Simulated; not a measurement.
## Calculated 57Fe Mössbauer parameters for FeWClO4 at a changed volume

Cell: a Materials Project structure (computed, not necessarily an observed phase), relaxed with PBE at fixed cell and then changed (volume scaled by 0.98, ions relaxed).

Space group P4/nmm:1 (No. 129); a = 6.7541, c = 5.5395 Å.

| site | Wyckoff | site symmetry | x | y | z |
| --- | --- | --- | --- | --- | --- |
| Fe | 2c | 4mm | 0.0000 | 0.5000 | 0.2712 |
| W | 2a | -4m2 | 0.0000 | 0.0000 | 0.0000 |
| Cl | 2c | 4mm | 0.0000 | 0.5000 | 0.6689 |
| O | 8i | .m. | 0.2154 | 0.0000 | 0.8126 |

One atom of each set is listed.

All values are calculated (DFT, PBE, plane waves and PAW, scalar-relativistic, collinear spin, 420 eV cutoff, Γ-centred 3×3×4 k-points, Fermi–Dirac smearing 0.02 eV), not measured. Start moments as typed (μB): 5 on each Fe, none on the rest. The program fits them to the shells of the files, so those used differ somewhat.

Isomer shifts (against α-Fe) follow from the electron density at the nucleus, δ = α(ρ − ρ₀), with α = -0.366 mm s⁻¹ a₀³ and ρ₀ = 14904.00 a₀⁻³ from a line fitted to 10 measured compounds at this level of theory (rms miss 0.11 mm/s). ΔE_Q = ½eQV_zz(1 + η²/3)^½ with Q = 0.160 b for the 14.4 keV state. B_c is the Fermi-contact field along the atom's own moment; orbital and dipolar fields are not included.

(1) What would the 57Fe spectrum's parameters be?

Results:

(1) 

```json
{"site": "Fe", "atoms": "2", "first shell": "4 O at 1.98 Å, 1 Cl at 2.20 Å", "ρ − ρ₀ (a₀⁻³)": "-1.49", "δ (mm/s)": "0.55", "ΔE_Q (mm/s)": "0.39", "η": "0.00", "|m| (μB)": "3.69", "B_c (T)": "-31.4"}
```

The shift of Fe is typical of high-spin Fe(III).

Runs of this kind can end above the lowest electronic state. With these PAW files V_zz is typically within 2 to 3 % of all-electron values, but misses above 10 % occur on Fe. All moments are parallel here, as the start or the cell imposes; many such compounds order antiparallel, where fields and spin densities carried over to other atoms largely cancel. The magnetic order is the one that the run reached from its start moments, not necessarily the measured one; the program found signs of a lower order. Semilocal functionals underestimate the core's spin polarisation, so contact fields of ionic iron come out too small in magnitude.

Time and hardware: the run behind this (14 atoms in its input) took 34 s of wall time on 4 threads of Arm Neoverse V1, with a peak memory of 1 GiB. The command was `dft run input.yaml --threads 4 --pin off --max-ram 8192MiB --backend cpu --events-out ev --progress --plain --runs-dir out`. The host was shared, and the program was a development build.
